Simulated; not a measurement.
Theory: DFT PBE, scalar-relativistic, plane waves, PAW. All cells share a 420 eV cutoff and Γ-centred k meshes spaced at most about 0.3 Å⁻¹ (about 0.25 or finer for metals, 2π included). Spin is collinear.

Temperature and zero-point effects are left out.

Two forms of V₃MoS₈ were relaxed alike.

A. (parallel moments up to 0.3 μB)

```xyz
12
Lattice="3.1903 1.8419 6.8425 -3.1903 1.8419 6.8425 0.0000 -3.6838 6.8425" Properties=species:S:1:pos:R:3 pbc="T T T"
V     1.5951    0.9210    3.4213
V    -1.5951    0.9210    3.4213
V     0.0000   -1.8419    3.4213
Mo    0.0000    0.0000   10.2638
S     1.6320   -0.9422   11.7673
S     0.0000    1.8845   11.7673
S    -1.6320   -0.9422   11.7673
S     0.0000    0.0000    4.8854
S    -1.6320    0.9422    8.7603
S     0.0000   -1.8845    8.7603
S     1.6320    0.9422    8.7603
S     0.0000    0.0000   15.6421
```

B. (parallel moments up to 0.8 μB)

```xyz
12
Lattice="3.1819 0.0000 0.0000 -1.5910 2.7556 0.0000 0.0000 0.0000 27.7781" Properties=species:S:1:pos:R:3 pbc="T T T"
V     0.0000    1.8371   20.9272
V     0.0000    1.8371    6.8509
V     1.5910    0.9185    0.0000
Mo    1.5910    0.9185   13.8890
S     0.0000    1.8371   26.2903
S     0.0000    1.8371   12.3261
S     1.5910    0.9185   19.4387
S     1.5910    0.9185    5.3640
S     0.0000    1.8371    1.4878
S     0.0000    1.8371   15.4520
S     1.5910    0.9185   22.4141
S     1.5910    0.9185    8.3394
```

Task: Which form is favoured at zero pressure, and by what margin per atom?

Result: B is lower, by 82 meV/atom. A has space group R-3m (No. 166), 20.1 Å³/atom and no gap on its mesh; B has V and Mo ordered on 2H molybdenite sites, space group P-6m2 (No. 187), 20.3 Å³/atom and no gap. Counting S atoms around Mo and V (those within 1.25 times the shortest such distance or 1.15 times the sum of covalent radii), A and B both have V 6, Mo 6. Both come from invented guesses. Shaken at random and relaxed again, B came back. Checks on B: no imaginary mode at Γ (other wave vectors untested).

Weakly bound directions are ill-defined at this level, which has no dispersion term (R-3m, P-6m2), and this can change margins and order among such cells. No Hubbard U is applied to the 3d shell of V. Another magnetic order may lie lower. Cells without such a test can be saddle points.
